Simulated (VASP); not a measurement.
Here is a VASP 6.6.1 calculation.

Contents of INCAR:

```
SYSTEM = Pd
  PREC = Accurate
  ENCUT = 520
  EDIFF = 1E-6
  ISMEAR = 1
  SIGMA = 0.1
  LREAL = .FALSE.
  LASPH = .TRUE.
  NELM = 120
  ALGO = Normal
  ISIF = 3
  LWAVE = .FALSE.
  LCHARG = .FALSE.
  GGA = CA
  IBRION = 2
  NSW = 90
  EDIFFG = -0.01
  LATTICE_CONSTRAINTS = .FALSE. .FALSE. .TRUE.
  KPAR = 4
```

KPOINTS

```
regular mesh
0
G
  20 20 4
  0 0 0
```

Contents of POSCAR:

```
Pd
1.0
    2.7151203200      0.0000000000      0.0000000000
   -1.3575602100      2.3513632300      0.0000000000
    0.0000000000      0.0000000000     24.3857516700
Pd
11
Direct
    0.0000000000      0.0000000000      0.0000000000
    0.3333330000      0.6666670000      0.0909090900
    0.6666670000      0.3333330000      0.1818181700
    0.0000000000      0.0000000000      0.2727272600
    0.3333330000      0.6666670000      0.3636363500
    0.6666670000      0.3333330000      0.4545454400
    0.0000000000      0.0000000000      0.5454545200
    0.3333330000      0.6666670000      0.6363636100
    0.6666670000      0.3333330000      0.7272727000
    0.0000000000      0.0000000000      0.8181817800
    0.3333330000      0.6666670000      0.9090908700
```

Potentials or basis: VASP PAW LDA potentials, release 64 (Pd).

Command:

```bash
$ cat potpaw_LDA.64/Pd/POTCAR > POTCAR
$ mpirun -np 4 vasp_std > vasp.out
```

(1) Predict the relaxed volume.

(2) Estimate the relaxed cell.

(3) Estimate the space group after relaxing (to 0.05 Å).

(4) What does it give for the band gap on the k mesh?

Answers

(1) 14.17 Å³/atom.

(2) a = 2.715 Å, b = 2.715 Å, c = 24.421 Å, α = 90.00°, β = 90.00°, γ = 120.00°.

(3) P-3m1 (No. 164).

(4) none (metal or under the smearing width).

Run time: the LDA cell relaxation behind this (11 atoms in its input) took 73 min of wall time on 4 MPI ranks of Intel Xeon Platinum 8259CL (Skylake/Cascade Lake). The host was shared with other jobs.
